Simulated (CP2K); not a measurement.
Runs of CP2K 2026.2 on ZrAs. It takes space group P6/mmm (No. 191, hexagonal). The conventional cell has a = 3.104 Å, b = 3.104 Å, c = 5.401 Å, α = 90.00°, β = 90.00°, γ = 120.00°. Zr (site symmetry 6/mmm) is surrounded by 2 As at 2.70 Å and 6 Zr at 3.10 Å. Around As (site symmetry 6/mmm) lie 2 Zr at 2.70 Å and 6 As at 3.10 Å. The cell was built by a generator and needn't be a form met in nature.

| level | cutoff radius of the dispersion sum (A) | cutoff of the non-local correlation (Ry) | gap on the mesh (eV) | pressure (GPa) |
| --- | --- | --- | --- | --- |
| PBEsol+D3(BJ) | 20 | - | none | -5.5 |
| PBEsol+rVV10 | - | 300 | none | -2.4 |
| PBEsol | - | - | none | (b) |
| PBEsol+D3(BJ)+ATM | 20 | - | none | (a) |
| PBEsol+D3 | 20 | - | none | -4.0 |

Alike in all rows: task single point; potentials or basis POTENTIAL_UZH Zr GTH-PBE-q12, As GTH-PBE-q5; TZVP-MOLOPT-PBE-GTH basis; no spin polarisation; cell as given; k mesh 10 × 10 × 5; smearing fermi-dirac 0.05 eV.

Estimate the missing entries.

(a) -5.2; (b) -2.1.

Caveats: the potentials were made for another functional, which shifts forces and pressure; the basis of atomic orbitals isn't converged, which shifts pressures, moduli and gaps; pairwise dispersion overbinds metals, which lowers pressure and volume (some runs).

A k mesh can miss the band edges, and the runs leave out spin-orbit coupling on As, Zr.

A gap of «none» marks a metal or a gap under the smearing width.

Cost: 5 timed runs behind this (inputs of 2 atoms) took 61 to 70 s of wall time each (median 64 s), on one thread of Arm Neoverse V1. Of these: PBEsol+D3(BJ) single point, 61 s; PBEsol single point, 62 s; PBEsol+D3 single point, 64 s. Launch command: `OMP_NUM_THREADS=1 cp2k.psmp -i zras_scf.inp -o zras_scf.out`. This isn't a like-for-like benchmark. The hosts were shared with other jobs, which can slow a run.
